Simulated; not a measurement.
Computed with DFT PBE, scalar-relativistic, plane waves, PAW. All cells share a 420 eV cutoff and Γ-centred k meshes spaced at most about 0.3 Å⁻¹ (about 0.25 or finer for metals, 2π included). No spin polarisation.

Temperature and zero-point effects are left out.

Compare these two cells of SnGe₃Te₄, each relaxed at this level.

A.

```xyz
8
Lattice="4.3047 2.4853 3.7338 -4.3047 2.4853 3.7338 0.0000 -4.9707 3.7338" Properties=species:S:1:pos:R:3 pbc="T T T"
Sn    0.0000    0.0000    5.6978
Ge    2.1482   -1.2403    9.2178
Ge   -2.1482   -1.2403    9.2178
Ge    0.0000    2.4805    9.2178
Te    2.1894   -1.2641    4.0301
Te   -2.1894   -1.2641    4.0301
Te    0.0000    0.0000    0.3045
Te    0.0000    2.5281    4.0301
```

B.

```xyz
8
Lattice="4.3299 0.0000 0.0000 0.0000 4.3299 0.0000 0.0000 0.0000 12.2305" Properties=species:S:1:pos:R:3 pbc="T T T"
Sn    0.0000    0.0000    6.1152
Ge    0.0000    0.0000    0.0000
Ge    2.1649    2.1649    3.0071
Ge    2.1649    2.1649    9.2234
Te    0.0000    0.0000    2.9660
Te    2.1649    2.1649    6.1152
Te    0.0000    0.0000    9.2644
Te    2.1649    2.1649    0.0000
```

Problem. Which placement of the atoms is lower in energy, and by how much?

Solution. A is lower, by 17 meV/atom. The two share one framework of sites and differ in which element sits where. A has Sn and Ge ordered on rock salt sites, space group R3m (No. 160), 30.0 Å³/atom and a gap of 0.14 eV on its mesh; B has Sn and Ge ordered on rock salt sites, space group P4/mmm (No. 123), 28.7 Å³/atom and no gap. Counting Te atoms around Ge and Sn (those within 1.25 times the shortest such distance or 1.15 times the sum of covalent radii; a plus sign parts nearer from farther groups), A has Sn 6, Ge 3+3 and B has Sn 6, Ge 6. The lower one is the more open, so pressure narrows the difference. In A, Sn is surrounded by 6 Te at 3.03–3.20 Å; Ge has 3 Te at 2.86–2.88 Å and 3 Te at 3.37–3.39 Å; Te on a site of symmetry m has 2 Ge at 2.86 Å, 2 Sn at 3.03–3.20 Å and 2 Ge at 3.39 Å; 1 more site not described. In B, Sn is surrounded by 6 Te at 3.06–3.15 Å; around Ge on a site of symmetry 4/mmm lie 6 Te at 2.97–3.06 Å; Te on a site of symmetry 4mm has 5 Ge at 2.97–3.06 Å and 1 Sn at 3.15 Å; 3 more sites not described. Both come from invented guesses.

The k mesh leaves some 4 meV/atom of noise in the energy of each metallic cell. Spin–orbit coupling, which can matter for Te, is left out. Kohn–Sham gaps at this level usually fall short of measured ones. The missing spin–orbit coupling can work the other way here. The zero gap of P4/mmm may come from the functional, which often closes small gaps. Cells relaxed within their symmetry can be saddle points.
